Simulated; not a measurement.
Calculated with an electronic-structure code: CoN, single run

Launch command:

```bash
dft run input.yaml --threads 1 --pin off --max-ram 2560MiB --backend cpu --events-out ev --progress --plain --runs-dir out
```

Input:

```yaml
crystal:
  lattice:
    - [0.0, 2.05887374, 2.05887374]
    - [2.05887374, 0.0, 2.05887374]
    - [2.05887374, 2.05887374, 0.0]
  atoms:
    - { symbol: Co, position: [0.0, 0.0, 0.0], spin: 0.8 }
    - { symbol: "N", position: [0.5, 0.5, 0.5] }
kpoints:
  mp_grid: { grid: [7, 7, 7], shift: [0, 0, 0], kspacing: 0.3 }
magnetization:
  spin_polarized: true
scf:
  occupations: { method: fermi_dirac }
  max_iter: 80
hamiltonian:
  pseudopotentials: { kind: paw }
  xc: pbesol
basis:
  ecutwfc: 420
output:
  forces: true
  stress: true
  eigenvalues: true
```

Origin of the cell: a known structure type with other elements, at an estimated volume, so it need not be a known compound.

Output:

```
Error: invalid value for `kpoints.mp_grid.kspacing`: mutually exclusive with `grid` — set one or the other
```

What is wrong with this input?

It holds a mesh and a spacing together: `kpoints.mp_grid.kspacing` typed as 0.3. The program refused the input.

Run time: the run behind this (2 atoms in its input) lasted 0.11 s of wall time on one thread of Intel Xeon Platinum 8559C (Emerald Rapids). The host was shared with other jobs. The program was a development build.
